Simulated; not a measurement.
Input and command of a plane-wave DFT calculation:

```yaml
crystal:
  lattice:
    - [-3.4313094055, 0.0, -3.4313094055]
    - [-3.4313094055, -3.4313094055, 0.0]
    - [-6.862618811, 3.4313094055, 3.4313094055]
  atoms:
    - { symbol: Rh, position: [0.5, 0.5, 0.5] }
    - { symbol: Rh, position: [1.0, 1.0, 1.0] }
    - { symbol: Rh, position: [0.625, 0.625, 0.125] }
    - { symbol: Rh, position: [0.125, 0.125, 0.625] }
    - { symbol: Pb, position: [0.25, 0.25, 0.25] }
    - { symbol: Pb, position: [0.75, 0.75, 0.75] }
    - { symbol: Pb, position: [0.875, 0.875, 0.375] }
    - { symbol: Pb, position: [0.375, 0.375, 0.875] }
basis:
  ecutwfc: 420
kpoints:
  mp_grid: { grid: [6, 6, 6] }
hamiltonian:
  xc: pbe
scf:
  occupations: { method: gaussian, width: 0.1 }
output:
  forces: true
  stress: true
  eigenvalues: true
```

```bash
dft run input.yaml --threads 1 --pin off --max-ram 2560MiB --backend cpu --events-out ev --progress --plain --runs-dir out
```

Processor: Intel(R) Xeon(R) 6975P-C (Granite Rapids), 1 thread, on a host shared with other jobs.

Problem. How long does it run, and how much memory does it take?

Solution. About 9.3 s on 1 thread of Intel(R) Xeon(R) 6975P-C (Granite Rapids) (shared host), peak memory 0.62 GiB. It solves 75 bands at 32 k points (the mesh reduced by the symmetry that the task leaves, which can be less than the crystal's) with about 3159 plane waves, in 6 SCF iterations.
